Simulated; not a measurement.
**Formation energy of PbFCl-type ThTeO**

Method: PBE, scalar-relativistic; no spin polarisation; PAW, 420 eV, Γ-centred 8×8×4 mesh, 0.05 eV Gaussian smearing; PAW files: the program's generated set soft_2.

The Crystallography Open Database holds a cell of this formula and space group, from which this one stands far in volume, proportions or bonds. The database's entry of this formula in the relaxed cell's space group, P4/nmm, has axes of 4.117 × 4.117 × 7.529 Å and 21.27 Å³/atom (2012), the relaxed one 4.037 × 4.037 × 9.126 Å and 24.78.

The structure is tetragonal, space group P4/nmm (No. 129). The conventional cell has a = 4.037 Å, b = 4.037 Å, c = 9.126 Å, α = 90.00°, β = 90.00°, γ = 90.00°. Around Th (site symmetry 4mm) lie 4 O at 2.41 Å. Around O (site symmetry -4m2) lie 4 Th at 2.41 Å. Te (site symmetry 4mm) is surrounded by 4 Th at 3.29 Å and 4 O at 3.59 Å. (Neighbours are counted to 15 % beyond the shortest distance.)

The elements were computed in their standard states (gases as isolated molecules) with the same datasets, cutoff and functional (metals past bismuth relaxed, though not below 94.5 % of their measured volumes, the rest of the way estimated from pressure and bulk modulus). Absolute energies hang on the potentials; compare differences alone.

Energy of the relaxed cell (6 atoms, smearing extrapolated to zero): -41572.853 eV. Elements, in eV/atom: Th -13233.677, O -564.968, Te -6979.958.

Problem. What is the formation energy?

Solution. [-41572.853 − (2 × -13233.677 + 2 × -564.968 + 2 × -6979.958)] / 6 = -2.61 eV/atom, or -252 kJ per mole of atoms.

The value is for 0 K, without zero-point energy and without any correction for the binding of gas molecules. Uncorrected semilocal values for oxides, chalcogenides and halides often miss by tenths of an eV an atom. A negative value shows stability against the elements alone, not against other compounds or structures.

 Scalar-relativistic only: spin–orbit splittings of the heavy atoms' levels are missing. The structure is layered, and this functional has no dispersion term, so the layers' spacing is poorly fixed, often too long, and so is what hangs on it.

Wall time of the runs with 6 atoms in the input, where recorded: PBE single point, 28 s; PBE fixed-volume relaxation (7 runs), 23 to 33 s each. They ran on 4 threads of Arm Neoverse V2. Launch command: `dft run input.yaml --threads 4 --pin off --max-ram 8192MiB --backend cpu --events-out ev --progress --plain --runs-dir out`. This isn't a like-for-like benchmark. The hosts were shared, so the times are rough. The program was a development build.
